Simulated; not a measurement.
# TiAs (P4/mmm): notebook

One crystal, TiAs, is run at these levels: PBE; tasks: single point.

All numbers are computed with an electronic-structure code; they aren't measurements. Logs are shortened: lines on timing, memory, paths and dates and some standing lists are left out, and cuts for length are marked.

### 1 Starting point

It takes space group P4/mmm (No. 123, tetragonal). Conventional cell: a = 3.586 Å, b = 3.586 Å, c = 2.809 Å, α = 90.00°, β = 90.00°, γ = 90.00°. Ti (site symmetry 4/mmm) has 4 As at 2.54 Å and 2 Ti at 2.81 Å as nearest neighbours. Around As (site symmetry 4/mmm) lie 4 Ti at 2.54 Å and 2 As at 2.81 Å.

The cell was built by a generator and needn't be a form met in nature.

### 2 Single point, PBE

Contents of input.yaml:

```yaml
crystal:
  lattice:
    - [3.58633, 0.0, 0.0]
    - [0.0, 3.58633, 0.0]
    - [0.0, 0.0, 2.80932]
  atoms:
    - { symbol: Ti, position: [0.0, 0.0, 0.0] }
    - { symbol: As, position: [0.5, 0.5, 0.0] }
hamiltonian:
  xc: pbe
  pseudopotentials: { kind: paw }
kpoints:
  mp_grid: { grid: [8, 8, 9] }
scf:
  occupations: { method: gaussian, width: 0.025 }
output:
  forces: true
  stress: true
  eigenvalues: true
  write_density: true
  write_potential: true
  elf: true
  volumetric_format: npy
```

Potentials or basis: built-in PAW.

Run with:

```sh
> dft run input.yaml --threads 2 --pin off --max-ram 5632MiB --backend cpu --events-out ev --progress --plain --runs-dir out
```

Output:

```text
Warning: RAYON_NUM_THREADS=2 ignored (pool sized by the plan → 2); use --threads N
Engine: dft, aarch64-unknown-linux-gnu
Pseudopotentials: kind: paw
Pseudopotential: Ti, paw, valence charge 12, recommended cutoff 420 eV (normal), Ti.paw
Pseudopotential: As, paw, valence charge 15, recommended cutoff 420 eV (normal), As.paw
Functional definition: PBE
  parameter kappa = 0.804
  parameter beta = 0.06672455060314922
  exchange = pbe_x(kappa = kappa, mu = beta*pi^2/3)
  correlation = pbe_c(beta = beta)
Crystal: 2 atoms, lattice volume = 36.133 Å³
Basis set: ecut = 420 eV, 717 PW (Γ), exchange–correlation on 48×48×40 points (8 copies of the dense FFT grid, shifted against one another)
Bands: 18, of which v1, the nominal top of the filled ones, is band 14 counted from 1 (13 counted from 0)
Symmetry: 16 space group operations
Space group: P4/mmm (ITA 123), of the structure as read, at distance tolerance 3.3e-5 Å
k-points: 75 of 576
Non-local potential: Ti, projectors of the file, l = 0: 3, l = 1: 2, l = 2: 3, l = 3: 1
Non-local potential: As, projectors of the file, l = 0: 2, l = 1: 2, l = 2: 3, l = 3: 1
PAW form: soft (Blöchl's): semilocal exchange-correlation on the pseudo side does not see the compensation charge
PAW one-centre angular grid: Ti, 590 points (default); XC on 64 Gauss nodes
PAW one-centre angular grid: As, 590 points (default); XC on 64 Gauss nodes
Initial density: superposition of atomic densities (neutral atoms: chi_scale 0, normalization atom), corrected by the library's trained network
Initial wavefunctions: pseudopotential atomic-orbital guess
Functional: x = pbe(κ = 0.804, μ = 0.2195149727645171), c = pbe(β = 0.06672455060314922)
SCF iter   1: F=—  HF=-7356.244470 eV  |F-HF|=—  |Δ(HF+E_count)|=         —  Δρ=4.46e-3  dr2=6.40e-3  ethr=1.77e-3  ⟨swp⟩=5.9  Hψ=5820  notcnv=0
preconditioner: auto → Kerker (q_TF=auto, 2.599 Å⁻¹)  [metal: Δε(μ)=0.012 eV  Ē_g=6.551 eV  σ=0.025 eV  W_gap=0.27  n_scr=10 (ndim 8)  ℏωp=18.5 eV  f_vac=0.000  D(μ)=3.60/eV (n_scr^D=46)]
SCF iter   2: F=—  HF=-7356.243782 eV  |F-HF|=—  |Δ(HF+E_count)|=   6.88e-4  Δρ=2.58e-3  dr2=2.45e-3  ethr=2.37e-5  ⟨swp⟩=2.1  Hψ=2389  notcnv=0  defer=11
SCF iter   3: F=—  HF=-7356.243604 eV  |F-HF|=—  |Δ(HF+E_count)|=   1.79e-4  Δρ=6.35e-4  dr2=2.57e-4  ethr=9.06e-6  ⟨swp⟩=2.0  Hψ=1966  notcnv=0  defer=11
SCF iter   4: F=—  HF=-7356.243443 eV  |F-HF|=—  |Δ(HF+E_count)|=   1.61e-4  Δρ=2.60e-4  dr2=2.11e-5  ethr=9.53e-7  ⟨swp⟩=2.0  Hψ=2202  notcnv=0  defer=11
SCF iter   5: F=—  HF=-7356.243517 eV  |F-HF|=—  |Δ(HF+E_count)|=   7.42e-5  Δρ=5.19e-5  dr2=5.66e-7  ethr=7.80e-8  ⟨swp⟩=2.0  Hψ=2257  notcnv=0  defer=11
SCF iter   6: F=-7356.243517 eV  HF=-7356.243517 eV  |F-HF|=1.87e-8  |Δ(HF+E_count)|=   2.39e-7  Δρ=1.39e-5  dr2=6.44e-8  ethr=3.70e-10  ⟨swp⟩=9.8  Hψ=10052  notcnv=0
SCF 1 converged in 6 iterations: F = -7356.243517 eV  dr2 = 6.44e-8
  Residual-converged pass: ⟨swp⟩=1.0  Hψ=1652  notcnv=0  max |occ|·‖R‖ = 7.0e-9 eV (tolerance 1.0e-8 eV)  dr2=6.44e-8  dr2_onsite=3.83e-8  max |Δocc| = 1.1e-10
SCF converged after 6 iterations
Free energy (F): -7356.243517 eV
Harris-Foulkes:  -7356.243517 eV  (|F-HF|=1.87e-8)
Internal energy: -7356.242307 eV  (E = F + TS)
E sigma→0 (E₀):  -7356.242912 eV
Entropy (-TS):   -0.001210 eV (-0.605 meV/atom)
Fermi energy:    13.195181 eV
--- Per-component energies (eV) ---
  E_band       = -357.900830
  E_kinetic    = 378.449452
  E_local      = -2397.499009  (includes V_loc(G=0)·N_el)
  E_nonlocal   = -661.338525
  E_hartree    = 1232.375127
  E_xc         = -177.902697
  E_vxc        = -202.860469  (∫ρ·V_xc dr)
  E_paw        = -2883.219871  (= ΣΔE_a)
  E_vpaw       = 60.605354  (= ΣTr[D̂ρ^β])
  E_aug_tail   = 0.000144  (compensation charges beyond the density's cutoff)
  E_ewald      = -2847.106926
  E_smearing   = -0.001210  (= −TS)
  E_closure    = 0.000000  (closes the sum)
  Σ components = -7356.243517   (vs F -7356.243517, Δ=0.00e0)
--- Forces (eV/Å), atoms counted from 1 ---
  atom   1  Ti    -0.00000000     0.00000000     0.00000000
  atom   2  As     0.00000000     0.00000000     0.00000000
  max |Σ_I F_I| component: 2.27e-30 eV/Å
--- Stress (GPa, compression-positive) ---
        4.160848       0.000000       0.000000
        0.000000       4.160848       0.000000
        0.000000       0.000000       6.562775
  P = ⅓ Tr σ = 4.9615 GPa (49.615 kbar)
--- Band table (eV; the first three rows and the last of 75) ---
  k-point 0: bands = ["-43.9651", "-22.6458", "-22.5469", "-22.5469", "-22.4625", "-22.4383", "-20.3139", "-20.3139", "-19.8687", "-0.1807", "11.4510", "11.5581", "11.7995", "11.7995", "13.4325", "15.2961", "15.2961", "16.5900"]
  k-point 1: bands = ["-43.9582", "-22.6381", "-22.5493", "-22.5493", "-22.4622", "-22.4380", "-20.3078", "-20.3078", "-19.9260", "0.0261", "11.5617", "11.6787", "11.9330", "11.9330", "13.4774", "15.0895", "15.0895", "15.8159"]
  k-point 2: bands = ["-43.9406", "-22.6186", "-22.5553", "-22.5553", "-22.4616", "-22.4373", "-20.2925", "-20.2925", "-20.0692", "0.6257", "11.1159", "11.8605", "12.2908", "12.2908", "13.5935", "14.6232", "14.6232", "14.6395"]
  k-point 74: bands = ["-43.9009", "-22.5797", "-22.5682", "-22.5682", "-22.4597", "-22.4275", "-20.3196", "-20.3090", "-20.3090", "3.5901", "9.3332", "10.7357", "10.7357", "11.8522", "11.8522", "14.9807", "15.2083", "16.0327"]
```

rho_z.tsv:

```text
# z_ang	rho[e/angstrom^3]
# format = dft-planar-average/11
# lattice	3.586330000	0.000000000	0.000000000
# lattice	0.000000000	3.586330000	0.000000000
# lattice	0.000000000	0.000000000	2.809320000
# sites	2
# site	22	0.000000000	0.000000000	0.000000000
# site	33	1.793165000	1.793165000	0.000000000
0.000000	2.247823e0
0.140466	2.040599e0
0.280932	1.544020e0
0.421398	1.008177e0
0.561864	6.048705e-1
0.702330	3.658984e-1
[... 12 lines left out ...]
2.528388	1.544020e0
2.668854	2.040599e0
```

It took 2.1 s on 2 threads of Arm Neoverse V1, shared host; peak memory 0.35 GiB.

What came out:

| Property | Result |
| --- | --- |
| Free energy | -7356.2435 eV |
| Pressure | 5.0 GPa |
| Band gap on the k mesh | none (metal or under the smearing width) |

Stress tensor (GPa, compression positive):
```
4.16 0.00 0.00
0.00 4.16 0.00
0.00 0.00 6.56
```

Levels at points of the mesh, in eV from the Fermi level:
| k point | band 9 | band 10 | band 11 | band 12 | band 13 | band 14 | band 15 | band 16 | band 17 | band 18 |
| --- | --- | --- | --- | --- | --- | --- | --- | --- | --- | --- |
| (0.00, 0.00, 0.00) | -33.06 | -13.38 | -1.74 | -1.64 | -1.40 | -1.40 | 0.24 | 2.10 | 2.10 | 3.39 |
| (0.00, -0.50, 0.00) | -33.06 | -12.19 | -6.53 | -3.42 | -1.30 | 1.20 | 1.31 | 2.15 | 4.22 | 5.28 |
| (-0.50, -0.50, 0.00) | -33.06 | -12.01 | -4.74 | -4.74 | -1.45 | 1.56 | 1.78 | 1.78 | 1.94 | 2.08 |

### 3 Single point, PBE

Edit input.yaml of step 2 so:

```diff
@@ -14,3 +14,3 @@
 scf:
-  occupations: { method: gaussian, width: 0.025 }
+  occupations: { method: gaussian, width: 0.026 }
 output:
@@ -19,5 +19 @@
   eigenvalues: true
-  write_density: true
-  write_potential: true
-  elf: true
-  volumetric_format: npy
```

Potentials or basis: built-in PAW.

Run with:

```sh
> dft run input.yaml --threads 2 --pin off --max-ram 5632MiB --backend cpu --events-out ev --progress --plain --runs-dir out
```

It took 1.5 s on 2 threads of Arm Neoverse V1, shared host; peak memory 0.34 GiB.

It converged, with:

| Item | Value |
| --- | --- |
| Free energy | -7356.2436 eV |
| Pressure | 5.0 GPa |
| Band gap on the k mesh | none (metal or under the smearing width) |

Stress tensor (GPa, compression positive):
```
4.16 0.00 0.00
0.00 4.16 0.00
0.00 0.00 6.57
```

Levels at points of the mesh, in eV from the Fermi level:
```tsv
k point	band 10	band 11	band 12	band 13	band 14	band 15	band 16	band 17
(0.00, 0.00, 0.00)	-13.38	-1.74	-1.64	-1.40	-1.40	0.24	2.10	2.10
(0.00, -0.50, 0.00)	-12.19	-6.53	-3.42	-1.30	1.20	1.31	2.15	4.22
(-0.50, -0.50, 0.00)	-12.01	-4.74	-4.74	-1.45	1.56	1.78	1.78	1.94
```

### 4 Single point, PBE

Edit input.yaml of step 3 so:

```diff
@@ -14,3 +14,3 @@
 scf:
-  occupations: { method: gaussian, width: 0.026 }
+  occupations: { method: gaussian, width: 0.027 }
 output:
```

Potentials or basis: built-in PAW.

Run with:

```sh
> dft run input.yaml --threads 2 --pin off --max-ram 5632MiB --backend cpu --events-out ev --progress --plain --runs-dir out
```

Output:

```text
Warning: RAYON_NUM_THREADS=2 ignored (pool sized by the plan → 2); use --threads N
[... 9 set-up lines as earlier in the session ...]
Crystal: 2 atoms, lattice volume = 36.133 Å³
Basis set: ecut = 420 eV, 717 PW (Γ), exchange–correlation on 48×48×40 points (8 copies of the dense FFT grid, shifted against one another)
Bands: 18, of which v1, the nominal top of the filled ones, is band 14 counted from 1 (13 counted from 0)
[... 1 set-up line as earlier in the session ...]
[... 33 lines left out ...]
  E_vxc        = -202.860542  (∫ρ·V_xc dr)
  E_paw        = -2883.219327  (= ΣΔE_a)
  E_vpaw       = 60.606060  (= ΣTr[D̂ρ^β])
  E_aug_tail   = 0.000144  (compensation charges beyond the density's cutoff)
  E_ewald      = -2847.106926
  E_smearing   = -0.001395  (= −TS)
  E_closure    = 0.000000  (closes the sum)
  Σ components = -7356.243617   (vs F -7356.243617, Δ=0.00e0)
--- Forces (eV/Å), atoms counted from 1 ---
  atom   1  Ti    -0.00000000     0.00000000     0.00000000
  atom   2  As     0.00000000    -0.00000000     0.00000000
  max |Σ_I F_I| component: 1.18e-30 eV/Å
--- Stress (GPa, compression-positive) ---
        4.159494       0.000000       0.000000
        0.000000       4.159494       0.000000
        0.000000       0.000000       6.571467
  P = ⅓ Tr σ = 4.9635 GPa (49.635 kbar)
--- Band table (eV; the first three rows and the last of 75) ---
  k-point 0: bands = ["-43.9652", "-22.6460", "-22.5471", "-22.5471", "-22.4627", "-22.4385", "-20.3140", "-20.3140", "-19.8686", "-0.1808", "11.4509", "11.5582", "11.7994", "11.7994", "13.4324", "15.2962", "15.2962", "16.5900"]
  k-point 1: bands = ["-43.9582", "-22.6383", "-22.5495", "-22.5495", "-22.4624", "-22.4382", "-20.3079", "-20.3079", "-19.9259", "0.0260", "11.5616", "11.6788", "11.9329", "11.9329", "13.4773", "15.0895", "15.0895", "15.8158"]
  k-point 2: bands = ["-43.9406", "-22.6188", "-22.5555", "-22.5555", "-22.4618", "-22.4375", "-20.2926", "-20.2926", "-20.0691", "0.6256", "11.1159", "11.8604", "12.2907", "12.2907", "13.5934", "14.6232", "14.6232", "14.6395"]
  k-point 74: bands = ["-43.9010", "-22.5799", "-22.5684", "-22.5684", "-22.4599", "-22.4277", "-20.3195", "-20.3091", "-20.3091", "3.5899", "9.3331", "10.7356", "10.7356", "11.8522", "11.8522", "14.9806", "15.2083", "16.0326"]
```

Run time: 1.6 s. Hardware: 2 threads of Arm Neoverse V1, shared host; peak memory 0.34 GiB.

Results:

```
Free energy            : -7356.2436 eV
Pressure               : 5.0 GPa
Band gap on the k mesh : none (metal or under the smearing width)
```

Stress tensor (GPa, compression positive):
```
4.16 0.00 0.00
0.00 4.16 0.00
0.00 0.00 6.57
```

Levels at points of the mesh, in eV from the Fermi level:
```tsv
k point	band 9	band 10	band 11	band 12	band 13	band 14	band 15	band 16	band 17	band 18
(0.00, 0.00, 0.00)	-33.06	-13.38	-1.74	-1.64	-1.40	-1.40	0.24	2.10	2.10	3.40
(0.00, -0.50, 0.00)	-33.06	-12.19	-6.52	-3.42	-1.30	1.20	1.31	2.15	4.22	5.28
(-0.50, -0.50, 0.00)	-33.06	-12.01	-4.74	-4.74	-1.45	1.56	1.78	1.78	1.94	2.08
```

### 5 Overview

```tsv
smearing	gap on the mesh (eV)	pressure (GPa)
gaussian 0.025 eV	none	5.0
gaussian 0.026 eV	none	5.0
gaussian 0.027 eV	none	5.0
```

Alike in all rows: task single point; level PBE; potentials or basis built-in PAW; no spin polarisation; cell as given; k mesh 8 × 8 × 9; cutoff (eV) 420.

Every run on the cell as given and a fine mesh finds a metal.

Absolute energies hang on the potentials; compare differences alone.
